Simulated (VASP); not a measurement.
# InSe: energy and pressure at two fixed cells, by functional and dispersion

InSe, R3m (no. 160), 4 atoms in the cell.

The cell is changed on purpose: last atom moved by 0.05 Å along a1+a2+a3.

| Functional | Dispersion | Energy of the cell in POSCAR.step1 less that of the cell in POSCAR.step2 (eV/atom) | Pressure on the cell in POSCAR.step2 (GPa) | Gap of the cell in POSCAR.step2 on the mesh (eV) | Dispersion term (eV/cell) |
|---|---|---|---|---|---|
| PBE, VDW_SR = 1.0 | D3 | 0.0011 | 0.5 | 0.45 | -1.1814 |
| PBE, VDW_SR = 1.217 | D3 | -0.0014 | 1.0 | 0.45 | -0.8807 |
| PBE, VDW_SR = 1.4 | D3 | -0.0019 | 1.1 | 0.45 | -0.7640 |
| PBE, VDW_A1 = 0.3 | D3(BJ) | 0.0099 | -1.2 | 0.45 | -2.1526 |
| PBE, VDW_A1 = 0.4289 | D3(BJ) | 0.0010 | 0.5 | 0.45 | -1.1992 |
| PBE, VDW_A1 = 0.55 | D3(BJ) | -0.0029 | 1.3 | 0.45 | -0.7387 |
| rVV10, CPARAM = 0.015 | in the functional | -0.0119 | 3.0 | 0.27 | – |

Limits: Spin-orbit coupling is left out, and with elements this heavy it changes the gap.

## Input of the first row

INCAR:
```
PREC = Accurate
ENCUT = 520
EDIFF = 1E-7
ISMEAR = 0
SIGMA = 0.02
LREAL = F
LASPH = T
GGA_COMPAT = F
ALGO = Normal
NELM = 150
ISIF = 2
LWAVE = F
LCHARG = F
GGA = PE
IVDW = 11
VDW_SR = 1.0
NBANDS = 27
KPAR = 4
```

KPOINTS:
```
k-points
0
Gamma
  6 6 6
```

POSCAR.step1:
```
InSe
1.0
    2.0198032681      1.1661339606      8.5235697914
   -2.0198032681      1.1661339606      8.5235697914
    0.0000000000     -2.3322679211      8.5235697914
In Se
2 2
Direct
    0.8886000000      0.8886000000      0.8886000000
    0.0000000000      0.0000000000      0.0000000000
    0.1719000000      0.1719000000      0.1719000000
    0.3854747200      0.3854747200      0.3854747200
```

POSCAR.step2:
```
InSe
1.0
    2.0000000000      1.1547005384      8.4400000000
   -2.0000000000      1.1547005384      8.4400000000
    0.0000000000     -2.3094010768      8.4400000000
In Se
2 2
Direct
    0.8886000000      0.8886000000      0.8886000000
    0.0000000000      0.0000000000      0.0000000000
    0.1719000000      0.1719000000      0.1719000000
    0.3854747200      0.3854747200      0.3854747200
```

Commands (each step's output is kept before the next begins):
```
cat potpaw_PBE.64/In_d/POTCAR potpaw_PBE.64/Se/POTCAR > POTCAR
cp POSCAR.step1 POSCAR
mpirun -np 4 vasp_std > vasp.out
rm WAVECAR CHG
cp POSCAR.step2 POSCAR
mpirun -np 4 vasp_std > vasp.out
```

Changes of the last row against the first:
```
(all steps)
- GGA = PE
- IVDW = 11
- VDW_SR = 1.0
+ GGA = ML
+ LUSE_VDW = True
+ IVDW_NL = 2
+ BPARAM = 6.3
+ CPARAM = 0.015
```

VASP 6.6.1 took 359 s on 4 cores (Intel Xeon Platinum 8124M @ 3.00GHz (Skylake/Cascade Lake)), a shared host.
